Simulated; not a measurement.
Level of theory: DFT PBE, scalar-relativistic, plane waves, PAW. The screen uses 420 eV, coarse Γ-centred meshes (up to 0.6 Å⁻¹ on the start cell), Gaussian smearing of 0.2 eV, tolerances of 0.08 eV/Å and 0.8 GPa and 16 steps at most, with the symmetry of each start kept. No spin polarisation. Energies are free energies per atom, good to about 0.1 eV/atom between metallic cells, end volumes are rough, and groups of ends are read at 0.1 Å.

Two trial cells of Li₄SiN₂, not yet relaxed:

A.

```xyz
7
Lattice="-3.0531 3.0531 2.4713 3.0531 -3.0531 2.4713 3.0531 3.0531 -2.4713" Properties=species:S:1:pos:R:3 pbc="T T T"
Li    1.0520    4.1051    1.2357
Li    4.1051   -1.0520    1.2357
Li    2.0011    1.0520    1.2357
Li   -1.0520    2.0011    1.2357
Si    0.0000    0.0000    0.0000
N     0.0000    3.0531    0.0000
N     3.0531    0.0000    0.0000
```

B.

```xyz
7
Lattice="2.4914 -2.8506 0.0000 2.4914 2.8506 0.0000 0.0000 0.0000 5.8167" Properties=species:S:1:pos:R:3 pbc="T T T"
Li    1.2457    1.4253    4.6829
Li    1.2457   -1.4253    1.1338
Li    1.2457    1.4253    1.1338
Li    1.2457   -1.4253    4.6829
Si    2.4914    0.0000    2.9083
N     2.4914    1.3795    2.9083
N     2.4914   -1.3795    2.9083
```

**Question.** Does the order of the two change on relaxation?

**Answer.** As given, A is lower by 0.27 eV/atom. Relaxed, B is lower by 0.43 eV/atom, so the order turns round. A goes from I422 at 13.2 Å³/atom to I422 at 10.1 Å³/atom and gains 0.35 eV/atom. B goes from Cmmm at 11.8 Å³/atom to Cmmm at 20.8 Å³/atom and gains 1.05 eV/atom. The closest pair in A goes from Li–N at 1.93 Å to Li–N at 2.05 Å. The closest pair in B goes from Si–N at 1.38 Å to Si–N at 1.63 Å. At the end: counting Li or Si atoms around N (for each partner element, those within 1.25 times its shortest distance or 1.15 times the sum of covalent radii, where it is the nearest in units of that sum or under 1.3; a plus sign parts groups by distance over the sum of covalent radii), A has N 4+2 and B has N 5. The lowest end among all the guesses of this search lies 0.21 eV/atom under the better of the two.

No dispersion correction is applied, so the spacing and binding between layers, chains or molecules are poorly described (Cmmm), and this can change margins and order among such cells.

Time and hardware: of two of the runs behind this (PBE cell relaxation; inputs of 7 atoms), the shorter took 18 s of wall time and the longer 19 s, on one thread of Intel Xeon 6975P-C (Granite Rapids). Launch command: `dft run input.yaml --threads 1 --pin off --max-ram 2560MiB --backend cpu --events-out ev --progress --plain --runs-dir out`. The hosts were shared, and the program was a development build.
